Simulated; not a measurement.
# ZnCdS2: the cost of one run

The runs shown are made with an electronic-structure code. G0W0, plane waves. The cell comes from a prototype generator: it can be a known phase or a hypothetical one. Spin polarisation is off.

### Step 1. Starting point

The cell was relaxed beforehand with r2SCAN.

It is trigonal, R3m (No. 160); a = 3.967 Å, c = 19.698 Å in the conventional setting, 22.37 Å³ an atom. Zn has 4 S at 2.32–2.40 Å; Cd has 4 S at 2.50–2.53 Å; S has 3 Zn at 2.40 Å and 1 Cd at 2.53 Å; S has 1 Zn at 2.32 Å and 3 Cd at 2.50 Å.

As a file:

```xyz
4
Lattice="1.9836 1.1452 6.5659 -1.9836 1.1452 6.5659 0.0000 -2.2904 6.5659" Properties=species:S:1:pos:R:3 pbc="T T T"
Zn    1.9836    1.1452    6.5701
Cd    0.0000    0.0000    9.8094
S     0.0000    0.0000    7.2771
S     0.0000    0.0000   17.3804
```

### Step 2. 145 empty bands, 80 eV

Input file input.yaml:

```yaml
crystal:
  lattice:
    - [1.9835785199, 1.1452195924, 6.5659182969]
    - [-1.9835785199, 1.1452195924, 6.5659182969]
    - [0.0, -2.2904391848, 6.5659182968]
  atoms:
    - { symbol: Zn, position: [1.0002128675, 0.0002128675, 0.0002128675] }
    - { symbol: Cd, position: [0.4979952501, 0.4979952501, 0.4979952501] }
    - { symbol: S, position: [0.3694370194, 0.3694370194, 0.3694370194] }
    - { symbol: S, position: [0.882354863, 0.882354863, 0.882354863] }
kpoints:
  mp_grid: { grid: [4, 4, 4] }
hamiltonian:
  xc: pbe
scf:
  occupations: { method: fixed }
gw:
  n_empty_bands: 145
  ecut_chi: 80
  qp_bands: [v2, c2]
  qp_kpoints: band_edges
  screening: { model: contour_deformation }
```

Started as:

```sh
$ dft run input.yaml --threads 2 --pin off --max-ram 3686MiB --backend cpu --events-out ev --progress --plain --runs-dir out
```

What time and memory should one allow on 2 threads of Arm Neoverse V1, shared host?

About 1.9 min, with a peak of 0.56 GiB.
